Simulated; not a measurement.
A relaxed cell of SrO₂ is given with its symmetry left out. The cell was found from a structure generator's guess, not taken from experiment.

These are results of an electronic-structure code, DFT PBE, scalar-relativistic, plane waves, PAW, not measurements. Cutoff 420 eV, Γ-centred mesh, Gaussian smearing, collinear spin.

```
CELL_PARAMETERS angstrom
3.83736 0.00000 0.00000
-1.91868 3.32325 0.00000
0.00000 0.00000 3.39625
ATOMIC_POSITIONS crystal
Sr 0.00000 0.00000 0.50000
O 0.33333 0.66667 0.91971
O 0.66667 0.33333 0.08029
```

The zero of energy is the elements' standard structures at the same level (O₂ as a molecule); no fitted shifts are applied.

Task: What space group does it have?

Result: P-3m1 (No. 164). Conventional cell: a = 3.837 Å, c = 3.396 Å. Sr is surrounded by 6 O at 2.63 Å and 6 O at 2.97 Å; O is surrounded by 3 O at 2.28 Å, 3 Sr at 2.63 Å and 3 Sr at 2.97 Å.

Task: What is its formation energy per atom?

Result: −1.26 eV/atom. A negative formation energy is needed for stability but isn't enough: competing phases decide.

Task: Is it a metal?

Result: Yes, bands cross the Fermi level on the 12×12×14 mesh, though with few states there, as in a semimetal.

Task: Which magnetic moments does it keep?

Result: 0.67 μB per atom net, the space between the atoms included; by site: O 1.0 (×2) μB.

The last run used collinear spin, a 12×12×14 mesh (in the run's order of axes) for its 3-atom cell and Gaussian smearing of 0.10 eV. Another magnetic order may lie lower. Symmetry constrained the relaxation, so the result can be a saddle point.

Wall-clock times with 3 atoms in the input, where recorded: PBE single point, 3.5 s; PBE cell relaxation (3 runs), 5.8 s to 2 min each. They ran on one thread of Intel Xeon Platinum 8488C (Sapphire Rapids). Launch command: `dft run input.yaml --threads 1 --pin off --max-ram 2048MiB --backend cpu --events-out ev --progress --plain --runs-dir out`. Each time covers all that its run computed. The hosts were shared, so the times are rough. The program was a development build.
